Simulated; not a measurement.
**Bands of SbRu**

```xyz
2
Lattice="0.0000 2.6942 2.6942 2.6942 0.0000 2.6942 2.6942 2.6942 0.0000" Properties=species:S:1:pos:R:3 pbc="T T T"
Ru    0.0000    0.0000    0.0000
Sb    2.6942    2.6942    2.6942
```

Atoms are numbered in the order listed.

Conventional cell: a = 5.388 Å, b = 5.388 Å, c = 5.388 Å, α = 90.00°, β = 90.00°, γ = 90.00°. Ru (atom 1) is surrounded by 6 Sb at 2.69 Å. Around Sb (atom 2) lie 6 Ru at 2.69 Å.

The cell was built from the rocksalt type and relaxed in the same program, and has space group Fm-3m; it needn't be a known or the stable phase.

Spin polarisation is left out, and whether a magnetic state lies lower isn't shown here.

No spin–orbit coupling, which matters for the heavy atoms here.

Theory: DFT, PBE, all-electron LAPW, scalar-relativistic.

Numerical set-up: a Γ-centred 12×12×12 k mesh, Fermi–Dirac smearing of 0.08 eV, basis error target 0.5 meV/atom, no spin polarisation.

Points in fractions of the reciprocal vectors of this cell: Γ (0, 0, 0), X (0.5, 0, 0.5), U (0.625, 0.25, 0.625), K (0.375, 0.375, 0.75), L (0.5, 0.5, 0.5), W (0.5, 0.25, 0.75). The path joins them by straight lines in the order Γ–X–U–K–Γ–L–W–X; legs that retrace an earlier one aren't tabulated. Energies are in eV from the Fermi level.

Metal or insulator at this level of theory?

No gap opens: metallic or semimetallic.

Tabulate bands 25 to 30, counted from the lowest band of the run, along the path.


```
k (1/Å)  point  band 25  band 26  band 27  band 28  band 29  band 30
   0.00      Γ    -1.86    -1.64    -1.64     1.75     1.75     1.75
   0.17           -1.90    -1.90    -1.61     1.77     1.77     1.90
   0.33           -1.97    -1.97    -1.55     1.76     1.76     2.16
   0.50           -2.00    -2.00    -1.45     1.57     1.57     2.41
   0.67           -1.92    -1.92    -1.34     1.14     1.14     2.56
   0.83           -1.71    -1.71    -1.24     0.56     0.56     2.20
   1.00           -1.37    -1.37    -1.16    -0.06    -0.06     1.22
   1.17      X    -1.14    -1.09    -1.09    -0.44    -0.44     0.75
   1.22           -1.45    -1.13    -0.76    -0.44    -0.43     0.75
   1.28           -1.76    -1.21    -0.45    -0.40    -0.39     0.75
   1.34           -2.05    -1.30    -0.48    -0.35     0.00     0.74
   1.40           -2.32    -1.36    -0.51    -0.29     0.41     0.73
   1.46           -2.56    -1.36    -0.55    -0.21     0.70     0.83
   1.52           -2.78    -1.32    -0.60    -0.12     0.67     1.26
   1.58      U    -2.97    -1.24    -0.65    -0.01     0.63     1.71
   1.68           -3.12    -1.11    -0.67    -0.01     0.66     1.77
   1.78           -3.32    -0.92    -0.66    -0.11     0.79     1.60
   1.88           -3.47    -0.79    -0.59    -0.25     0.98     1.36
   1.99           -3.47    -0.79    -0.59    -0.25     0.98     1.36
   2.09           -3.32    -0.92    -0.66    -0.11     0.79     1.60
   2.19           -3.12    -1.11    -0.67    -0.01     0.66     1.77
   2.29      K    -2.97    -1.24    -0.65    -0.01     0.63     1.71
   2.47           -3.38    -0.90    -0.85     0.39     0.49     3.09
   2.65           -3.54    -1.09    -0.71     0.47     0.87     4.45
   2.82           -3.34    -1.33    -0.85     0.62     1.32     5.35
   3.00           -2.87    -1.54    -1.16     0.79     1.65     4.77
   3.18           -2.39    -1.72    -1.47     1.04     1.79     3.45
   3.35           -1.96    -1.83    -1.66     1.47     1.78     2.27
   3.53      Γ    -1.86    -1.64    -1.64     1.75     1.75     1.75
   3.67           -1.91    -1.74    -1.74     1.44     2.00     2.00
   3.82           -2.28    -1.66    -1.66     0.81     2.61     2.61
   3.96           -2.74    -1.49    -1.49     0.30     3.38     3.38
   4.11           -3.16    -1.28    -1.28     0.02     4.17     4.17
   4.25           -3.48    -1.07    -1.07    -0.09     4.89     4.89
   4.39           -3.68    -0.92    -0.92    -0.12     4.84     5.50
   4.54      L    -3.75    -0.86    -0.86    -0.12     4.66     5.83
   4.66           -3.72    -0.87    -0.85    -0.14     4.37     5.20
   4.77           -3.65    -0.87    -0.85    -0.18     3.62     4.19
   4.89           -3.55    -0.85    -0.85    -0.23     2.82     3.14
   5.01           -3.47    -0.86    -0.77    -0.27     2.07     2.14
   5.13           -3.47    -0.81    -0.61    -0.28     1.24     1.44
   5.25           -3.62    -0.64    -0.41    -0.28     0.50     0.95
   5.36      W    -3.86    -0.44    -0.30    -0.30     0.12     0.73
   5.45           -3.78    -0.44    -0.35    -0.28     0.10     0.74
   5.53           -3.55    -0.45    -0.44    -0.30     0.06     0.75
   5.61           -3.18    -0.58    -0.44    -0.33    -0.03     0.76
   5.70           -2.72    -0.75    -0.44    -0.37    -0.16     0.76
   5.78           -2.18    -0.91    -0.44    -0.40    -0.37     0.76
   5.86           -1.63    -1.04    -0.68    -0.44    -0.43     0.75
   5.95      X    -1.14    -1.09    -1.09    -0.44    -0.44     0.75
```

Time and hardware: the run behind this (2 atoms in its input) took 55 s of wall time on one thread of Arm Neoverse V1, with a peak memory of 0.5 GiB. The command was `dft run input.yaml --threads 1 --pin off --max-ram 2048MiB --backend cpu --events-out ev --progress --plain --runs-dir out`. The host was shared, so the time is rough. The program was a development build.
